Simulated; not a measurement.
## Charge transition levels of C started on a Si site in β-Si3N4 (first site at 0.232, 0.406, 0.417 in fractions of the cell)

Supercell of 42 atoms (a = 7.625 Å, b = 7.625 Å, c = 8.731 Å, α = 90.00°, β = 90.00°, γ = 120.00°), the single k point (¼, ¼, ¼) without its symmetry partners, the program with PAW and plane waves, without spin–orbit coupling. Each charge state was relaxed with PBEsol; other functionals are single points on PBEsol atoms; where several starts ran, each row takes the lowest. The valence top and gap of the host come from its small cell on a dense mesh, with the band extrema sought between the mesh points, lined up by the mean potential. Energies hold the monopole and alignment terms (assumed dielectric constant 8) and put the Fermi level at the host's valence top.

PBEsol (host gap 4.19 eV):

```
charge  energy less that of q = +1 (eV)  moment (μB)  nearest atoms to the placed atom or the middle of the vacant sites (Å)
   +1*                            0.000          1.0                                          N 1.52, N 1.53, N 1.53, N 1.55
     0                           -0.720  0 (no spin)                                          N 1.52, N 1.54, N 1.54, N 1.55
    −1                            2.935          1.0                                          N 1.51, N 1.52, N 1.54, N 1.54
```

**Question.** Where do the PBEsol transition levels lie? A level (q/q′) is [E(q′) − E(q)]/(q − q′).

**Answer.** Among the charges computed, from the valence top: (+1/0) at -0.72 eV (with a starred state), below the gap; (0/−1) at 3.65 eV.

HSE06 (host gap 5.76 eV):

| charge | energy less that of q = 0 (eV) | moment (μB) | nearest atoms to the placed atom or the middle of the vacant sites (Å) |
| --- | --- | --- | --- |
| 0 | 0.000 | 0 (no spin) | N 1.52, N 1.54, N 1.54, N 1.55 |
| −1 | 4.712 | 1.0 | N 1.51, N 1.52, N 1.54, N 1.54 |

**Question.** Where do the HSE06 transition levels lie? A level (q/q′) is [E(q′) − E(q)]/(q − q′).

**Answer.** Among the charges computed, from the valence top: (0/−1) at 4.71 eV.

r²SCAN (host gap 4.98 eV):

| charge | energy less that of q = +1 (eV) | moment (μB) | nearest atoms to the placed atom or the middle of the vacant sites (Å) |
| --- | --- | --- | --- |
| +1* | 0.000 | 1.0 | N 1.52, N 1.53, N 1.53, N 1.55 |
| 0 | -0.659 | 0 (no spin) | N 1.52, N 1.54, N 1.54, N 1.55 |
| −1 | 3.333 | 1.0 | N 1.51, N 1.52, N 1.54, N 1.54 |

**Question.** Where do the r²SCAN transition levels lie? A level (q/q′) is [E(q′) − E(q)]/(q − q′).

**Answer.** Among the charges computed, from the valence top: (+1/0) at -0.66 eV (with a starred state), below the gap; (0/−1) at 3.99 eV.

**Question.** By HSE06 the formation energies against the elements at the valence top are 6.04 eV (q = 0), 10.75 eV (q = −1). Which of these states is stable with the Fermi level 1.44 eV above the valence top?

**Answer.** E(q) + q·E_F gives 6.04 eV (q = 0), 9.31 eV (q = −1), so q = 0 (charges beyond the list could lie lower).

* the charge sits partly or wholly in a band of the host, so this cell can't place a level with this state, and a match or miss with it says little.

A level within a few tenths of an eV of an edge may be shallow, or near the edge only because that functional's gap is too small. A cell of this size at one k point can't place a shallow carrier.

Semilocal functionals tend to spread a hole or an electron that a hybrid traps, and a hybrid on PBEsol atoms lacks the distortion that traps it.

By PBEsol the host's top filled band at this k point lies 0.42 eV below the valence top and its lowest empty band 0.52 eV above the conduction edge. By r²SCAN the host's top filled band at this k point lies 0.41 eV below the valence top and its lowest empty band 0.51 eV above the conduction edge. A charge in those bands shifts the levels by as much, and the point-charge term doesn't apply to it.

A level outside the gap means that one of its two charge states isn't stable for a Fermi level in the gap, in this cell.

Carbon replaces silicon as an isovalent impurity, so its four valence electrons can fill the bonds to nitrogen without leaving a carrier, in keeping with the neutral state being favoured over most of the gap among the charges computed. All three functionals put (0/−1) high in the gap, and its rise from PBEsol to HSE06 probably reflects mainly the shift of the host's band edges.

The C–N contacts are long for single bonds, as expected when a small atom sits in a cage sized for silicon. They barely change when an electron is added, which argues against strong occupation of a single C–N antibonding orbital. The electron may instead occupy states on surrounding silicon atoms, lowered by the strain.

The high neutral formation energy of 6.04 eV fits the loss of strong, polar Si–N bonds in exchange for strained, less polar C–N bonds. Because it is referred to elemental silicon, it doesn't represent nitrogen-rich growth, where a lower silicon chemical potential would make the substitution less costly.

Cost: 19 of the runs behind this (inputs of 2 to 42 atoms) took 1.8 to 90 s of wall time each (median 15 s), on 2 to 8 threads of Arm Neoverse V2 (where recorded), plus one NVIDIA GB300 GPU for 2 of the runs. Of these: PBEsol single point (5 runs, 2 to 42 atoms), 2 to 6.9 s each on 7 to 8 threads, plus one NVIDIA GB300 GPU for 2 of the runs; r2SCAN single point (7 runs, 2 to 42 atoms), 1.8 to 33 s each on 2 to 8 threads; PBEsol relaxation (42 atoms), 34 s on 7 threads; HSE06 single point (5 runs, 2 to 42 atoms), 21 to 90 s each on 2 to 7 threads. The times give a sense of scale, and aren't a controlled comparison. Some machines were shared with other jobs. The program was a development build.
